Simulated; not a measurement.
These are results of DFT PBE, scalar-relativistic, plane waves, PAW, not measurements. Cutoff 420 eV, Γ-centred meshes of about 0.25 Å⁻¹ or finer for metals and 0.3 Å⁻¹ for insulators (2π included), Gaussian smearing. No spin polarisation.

All energies are static (0 K, no zero-point motion).

Two relaxed structures of BaGaSiCl:

A.

```
Ba Ga Si Cl
1.0
     4.31414    0.00000    0.00000
    -2.15707    3.73615    0.00000
     0.00000    0.00000    8.06406
Ba Ga Si Cl
1 1 1 1
Cartesian
  0.0000 2.4908 0.9425
  0.0000 0.0000 3.6935
  2.1571 1.2454 3.3577
  0.0000 0.0000 7.3167
```

B.

```
Ba Ga Si Cl
1.0
     4.14379    0.00000    0.00000
     0.00000    4.14379    0.00000
     0.00000    0.00000   11.96622
Ba Ga Si Cl
2 2 2 2
Direct
  0.00000 0.50000 0.29979
  0.50000 0.00000 0.70021
  0.00000 0.00000 0.00000
  0.50000 0.50000 0.00000
  0.00000 0.50000 0.87121
  0.50000 0.00000 0.12879
  0.00000 0.50000 0.57969
  0.50000 0.00000 0.42031
```

Question: Which form is favoured at zero pressure, and by what margin per atom?

Answer: B is lower, by 116 meV/atom. A has space group P3m1 (No. 156), 32.5 Å³/atom and a gap of 0.54 eV on its mesh; B has space group P4/nmm (No. 129), 25.7 Å³/atom and no gap. Counting Ba, Ga or Si atoms around Cl (for each partner element, those within 1.25 times its shortest distance or 1.15 times the sum of covalent radii, where it is the nearest in units of that sum or under 1.3), A has Cl 3 and B has Cl 5. In A, around Ba lie 3 Cl at 3.01 Å, 3 Si at 3.47 Å and 3 Ga at 3.71 Å; Ga has 3 Si at 2.51 Å, 1 Cl at 3.62 Å and 3 Ba at 3.71 Å; Si is surrounded by 3 Ga at 2.51 Å and 3 Ba at 3.47 Å; Cl is surrounded by 3 Ba at 3.01 Å. In B, Ba has 5 Cl at 3.27–3.35 Å and 4 Si at 3.57 Å; Ga is surrounded by 4 Si at 2.58 Å and 4 Ga at 2.93 Å; Si has 4 Ga at 2.58 Å, 1 Cl at 3.49 Å and 4 Ba at 3.57 Å; around Cl lie 5 Ba at 3.27–3.35 Å, 1 Si at 3.49 Å, 4 Cl at 3.50 Å and 4 Cl at 4.14 Å. Both come from trial cells of a structure search.

Weakly bound directions are ill-defined at this level, which has no dispersion term (P3m1), and this can change margins and order among such cells. Kohn–Sham gaps at this level usually fall short of measured ones. The zero gap of P4/nmm may come from the functional, which often closes small gaps. With atoms moved at random, B came back. A had no clear such test and can be a saddle point.

Wall times, where recorded: PBE cell relaxation (2 runs, 4 to 8 atoms), 2.3 to 16 min each on one thread; PBE phonon run, 22 min on 3 threads. They ran on Arm Neoverse N1. Launch command of the longest: `dft run input.yaml --threads 3 --pin off --max-ram 7680MiB --backend cpu --events-out ev --progress --plain --runs-dir out`. The times give a sense of scale, and aren't a controlled comparison. The hosts were shared, and the program was a development build.
